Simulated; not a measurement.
**Kick test of a cell of BW₂**

The structure comes from a generated guess, relaxed at this level; another structure or a mixture of phases may lie lower.

These are results of DFT PBE, scalar-relativistic, plane waves, PAW, not measurements. Settings: cutoff 420 eV, Γ-centred mesh 12×12×8 on the computed 3-atom cell, Gaussian smearing of 0.10 eV; no spin polarisation.

The cell below (3 atoms, space group P-3m1 (No. 164)) is relaxed within its symmetry.

```
B W
1.0
     3.09092    0.00000    0.00000
    -1.54546    2.67682    0.00000
     0.00000    0.00000    4.73459
B W
1 2
Direct
  0.00000 0.00000 0.00000
  0.33333 0.66667 0.26253
  0.66667 0.33333 0.73747
```

For the test a repeat of it with 6 atoms (edges 3.09, 4.73, 5.35 Å) was strained at random (σ = 1.5 % a component), the atoms were moved at random (σ = 0.10 Å), and all was relaxed again on a coarse 8×6×4 mesh (in the run’s order of axes) with 0.20 eV smearing, with no symmetry imposed.

Spin–orbit coupling, which can matter for W, is left out. The cell is a metal run without spin; a magnetic state may lie lower.

Question: What happens?

Answer: It returns, within 1 meV/atom of the unmoved cell on that mesh and with the same symmetry when read at 0.1 Å. No instability shows in this cell; modes of other wave vectors, which need another repeat, aren't tested.

Wall time of the runs, where recorded: PBE single point (6 atoms), 14 s; PBE cell relaxation (2 runs, 3 to 6 atoms), 52 s to 3.8 min each. They ran on one thread of Intel Xeon Platinum 8375C (Ice Lake). The times give a sense of scale, and aren't a controlled comparison. The hosts were shared, so the times are rough. The program was a development build.
